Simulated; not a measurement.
Computed with DFT PBE, scalar-relativistic, plane waves, PAW. Settings: cutoff 420 eV, Γ-centred meshes spaced at most about 0.3 Å⁻¹, and about 0.25 Å⁻¹ or finer for metals (2π included), Gaussian smearing. No spin polarisation.

Each guess is relaxed in cell and atoms at zero pressure, on a coarse mesh first where it starts far from rest and then on a converged one. The steps can't lower the symmetry of the start, but it can rise. Energies are static (0 K, no zero-point motion).

Two unrelaxed guesses for LiSb₇:

A.

```cif
data_structure
_symmetry_space_group_name_H-M 'P-6m2'
_symmetry_Int_Tables_number 187
_cell_length_a 7.4365
_cell_length_b 7.4365
_cell_length_c 5.8398
_cell_angle_alpha 90.000
_cell_angle_beta 90.000
_cell_angle_gamma 120.000
_cell_volume 279.69
loop_
_atom_site_label
_atom_site_type_symbol
_atom_site_symmetry_multiplicity
_atom_site_Wyckoff_symbol
_atom_site_fract_x
_atom_site_fract_y
_atom_site_fract_z
_atom_site_occupancy
Li1 Li 1 b 0.00000 0.00000 0.50000 1
Sb1 Sb 3 k 0.99951 0.49976 0.50000 1
Sb2 Sb 3 j 0.16212 0.32425 0.00000 1
Sb3 Sb 1 e 0.66667 0.33333 0.00000 1
```

B.

```cif
data_structure
_symmetry_space_group_name_H-M 'P-6m2'
_symmetry_Int_Tables_number 187
_cell_length_a 7.3146
_cell_length_b 7.3146
_cell_length_c 5.8303
_cell_angle_alpha 90.000
_cell_angle_beta 90.000
_cell_angle_gamma 120.000
_cell_volume 270.15
loop_
_atom_site_label
_atom_site_type_symbol
_atom_site_symmetry_multiplicity
_atom_site_Wyckoff_symbol
_atom_site_fract_x
_atom_site_fract_y
_atom_site_fract_z
_atom_site_occupancy
Li1 Li 1 a 0.00000 0.00000 0.00000 1
Sb1 Sb 3 j 0.49963 0.99926 0.00000 1
Sb2 Sb 3 k 0.33925 0.16963 0.50000 1
Sb3 Sb 1 d 0.33333 0.66667 0.50000 1
```

Task: Do they relax into the same structure? If not, which is lower?

Result: Yes. Both fall into one structure. A: P-6m2 at 35.0 Å³/atom → P-6m2 at 27.2 Å³/atom; B: P-6m2 at 33.8 Å³/atom → P-6m2 at 27.2 Å³/atom. Conventional cell: a = 6.671 Å, c = 5.643 Å. Li has 12 Sb at 3.32–3.34 Å; Sb on a site of symmetry mm2 is surrounded by 2 Sb at 3.09 Å, 2 Li at 3.34 Å and 8 Sb at 3.34–3.58 Å; around Sb on a second site of symmetry mm2 lie 2 Sb at 3.04 Å, 2 Li at 3.32 Å and 8 Sb at 3.34–3.63 Å; around Sb on a site of symmetry -6m2 lie 12 Sb at 3.34 Å.

```cif
data_structure
_symmetry_space_group_name_H-M 'P 1'
_symmetry_Int_Tables_number 1
_cell_length_a 6.6709
_cell_length_b 6.6709
_cell_length_c 5.6426
_cell_angle_alpha 90.000
_cell_angle_beta 90.000
_cell_angle_gamma 120.000
_cell_volume 217.46
loop_
_atom_site_label
_atom_site_type_symbol
_atom_site_fract_x
_atom_site_fract_y
_atom_site_fract_z
_atom_site_occupancy
Li1 Li 0.00000 0.00000 0.50000 1
Sb1 Sb 0.97574 0.48787 0.50000 1
Sb2 Sb 0.51213 0.48787 0.50000 1
Sb3 Sb 0.51213 0.02426 0.50000 1
Sb4 Sb 0.15170 0.30341 0.00000 1
Sb5 Sb 0.15170 0.84830 0.00000 1
Sb6 Sb 0.69659 0.84830 0.00000 1
Sb7 Sb 0.66667 0.33333 0.00000 1
```

Ends held by symmetry can be saddle points. This end isn't the lowest form computed: that has space group P-62m (No. 189) and lies 58 meV/atom below it. Even the lowest of the cells shown lies +0.12 eV/atom against the elements. Spin–orbit coupling, which can matter for Sb, is left out. Some types were kept out of the candidates beforehand, so the set may lack a known form.
